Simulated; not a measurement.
This is a relaxation of cell and atoms with the program on In4As3N as one 8-atom ordering (Pm) on the wurtzite lattice; the level of theory is r2SCAN. The starting cell comes from a relaxation with PBE.

```yaml
crystal:
  lattice:
    - [6.8249877409, 0.0, -0.0214000318]
    - [0.0, 4.1343640694, 0.0]
    - [-0.0226980663, 0.0, 7.2661351173]
  atoms:
    - { symbol: "N", position: [-0.0064353979, 0.0, 0.3335533163] }
    - { symbol: As, position: [0.003161835, 0.5, 0.8390056096] }
    - { symbol: As, position: [0.4965202523, 0.5, 0.181519918] }
    - { symbol: As, position: [0.5075892941, 0.0, 0.6471741381] }
    - { symbol: In, position: [0.3168377929, 0.0, 0.3308155136] }
    - { symbol: In, position: [0.3910664482, 0.5, 0.8361296377] }
    - { symbol: In, position: [0.8946100316, 0.5, 0.2054758805] }
    - { symbol: In, position: [0.8966497438, 0.0, 0.6263259862] }
kpoints:
  mp_grid: { grid: [4, 6, 4] }
hamiltonian:
  xc: r2scan
scf:
  occupations: { method: fermi_dirac, width: 0.02 }
relax:
  f_tol: 0.005
  cell: {}
```

The trajectory has 6 recorded frames, each with fractional positions and then forces in eV/Å along x, y and z. The last, and any step after a large change of cell, is solved on a basis re-selected at its cell; pressure is positive in compression.

Step 1: energy 0.0 meV/atom from step 1, largest force component 0.071 eV/Å, pressure -2.31 GPa; a = 6.825 Å, b = 4.134 Å, c = 7.266 Å, α = 90.00°, β = 90.36°, γ = 90.00°
```
N  0.9936 0.0000 0.3336     0.063   0.000   0.056
As 0.0032 0.5000 0.8390     0.049   0.000  -0.054
As 0.4965 0.5000 0.1815    -0.051   0.000  -0.029
As 0.5076 0.0000 0.6472    -0.053   0.000   0.071
In 0.3168 0.0000 0.3308     0.071   0.000   0.012
In 0.3911 0.5000 0.8361     0.026   0.000  -0.061
In 0.8946 0.5000 0.2055    -0.059   0.000  -0.035
In 0.8966 0.0000 0.6263    -0.045   0.000   0.041
```

Step 2: energy -3.5 meV/atom from step 1, largest force component 0.190 eV/Å, pressure +1.80 GPa; a = 6.681 Å, b = 4.067 Å, c = 7.100 Å, α = 90.00°, β = 90.34°, γ = 90.00°
```
N  0.9929 0.0000 0.3332     0.020   0.000  -0.013
As 0.0032 0.5000 0.8399    -0.010   0.000   0.011
As 0.4976 0.5000 0.1808    -0.001   0.000   0.014
As 0.5074 0.0000 0.6483    -0.007   0.000  -0.003
In 0.3198 0.0000 0.3300    -0.190   0.000  -0.024
In 0.3914 0.5000 0.8346     0.013   0.000   0.012
In 0.8922 0.5000 0.2030     0.118   0.000   0.160
In 0.8955 0.0000 0.6301     0.057   0.000  -0.157
```

Step 3: energy -7.2 meV/atom from step 1, largest force component 0.044 eV/Å, pressure -0.12 GPa; a = 6.746 Å, b = 4.101 Å, c = 7.160 Å, α = 90.00°, β = 90.36°, γ = 90.00°
```
N  0.9936 0.0000 0.3332     0.005   0.000   0.015
As 0.0034 0.5000 0.8392    -0.008   0.000   0.004
As 0.4971 0.5000 0.1814    -0.002   0.000   0.001
As 0.5069 0.0000 0.6480     0.006   0.000   0.010
In 0.3179 0.0000 0.3298     0.008   0.000   0.003
In 0.3914 0.5000 0.8349     0.014   0.000  -0.013
In 0.8941 0.5000 0.2058    -0.020   0.000  -0.044
In 0.8956 0.0000 0.6277    -0.004   0.000   0.025
```

Step 4: energy -7.2 meV/atom from step 1, largest force component 0.012 eV/Å, pressure -0.02 GPa; a = 6.740 Å, b = 4.098 Å, c = 7.161 Å, α = 90.00°, β = 90.41°, γ = 90.00°
```
N  0.9931 0.0000 0.3334     0.012   0.000   0.003
As 0.0039 0.5000 0.8393    -0.008   0.000  -0.002
As 0.4965 0.5000 0.1814     0.011   0.000  -0.002
As 0.5073 0.0000 0.6480    -0.006   0.000   0.005
In 0.3177 0.0000 0.3302    -0.005   0.000  -0.008
In 0.3921 0.5000 0.8347     0.003   0.000   0.004
In 0.8934 0.5000 0.2048    -0.006   0.000   0.008
In 0.8960 0.0000 0.6282    -0.002   0.000  -0.008
```

Step 5: energy -7.2 meV/atom from step 1, largest force component 0.003 eV/Å, pressure 0.00 GPa; a = 6.740 Å, b = 4.100 Å, c = 7.157 Å, α = 90.00°, β = 90.39°, γ = 90.00°
```
N  0.9934 0.0000 0.3334     0.000   0.000  -0.002
As 0.0036 0.5000 0.8392     0.000   0.000   0.002
As 0.4968 0.5000 0.1814     0.001   0.000  -0.001
As 0.5071 0.0000 0.6481     0.000   0.000   0.000
In 0.3179 0.0000 0.3299    -0.003   0.000   0.001
In 0.3919 0.5000 0.8347     0.000   0.000   0.001
In 0.8935 0.5000 0.2051     0.001   0.000   0.001
In 0.8958 0.0000 0.6281     0.000   0.000  -0.001
```

Step 6: energy -7.1 meV/atom from step 1, largest force component 0.002 eV/Å, pressure 0.00 GPa; a = 6.740 Å, b = 4.100 Å, c = 7.157 Å, α = 90.00°, β = 90.39°, γ = 90.00°
```
N  0.9934 0.0000 0.3334     0.000   0.000  -0.002
As 0.0036 0.5000 0.8392     0.000   0.000   0.002
As 0.4968 0.5000 0.1814     0.001   0.000  -0.001
As 0.5071 0.0000 0.6481     0.000   0.000   0.000
In 0.3179 0.0000 0.3299    -0.002   0.000   0.001
In 0.3919 0.5000 0.8347     0.000   0.000   0.001
In 0.8935 0.5000 0.2051     0.001   0.000   0.001
In 0.8958 0.0000 0.6281     0.000   0.000  -0.001
```

In 5 steps the volume changed by -3.6 %; between the first SCF and the last, each on a basis chosen for its cell, the energy fell by 7.1 meV an atom. At the end: it is monoclinic, Pm (No. 6); conventional cell a = 6.740 Å, b = 4.100 Å, c = 7.157 Å, β = 90.4°, 24.72 Å³ an atom. N has 4 In at 2.19–2.34 Å; As has 4 In at 2.62–2.73 Å; As has 4 In at 2.58–2.68 Å; As has 4 In at 2.57–2.62 Å; In has 1 N at 2.19 Å and 3 As at 2.60–2.61 Å; In has 4 As at 2.57–2.62 Å; In has 2 N at 2.34 Å and 2 As at 2.68–2.73 Å; In has 1 N at 2.21 Å and 3 As at 2.62–2.65 Å.

Command: `dft run input.yaml --threads 2 --pin off --max-ram 29491MiB --backend cpu --events-out ev --progress --plain --runs-dir out`. Wall time 2.7 min on 2 threads of AMD EPYC 7R13 Processor (Zen 3), with other jobs on the host; peak host memory 1.1 GiB.

Note: simulated data, non-magnetic, for a generated structure that need not be the stable one.
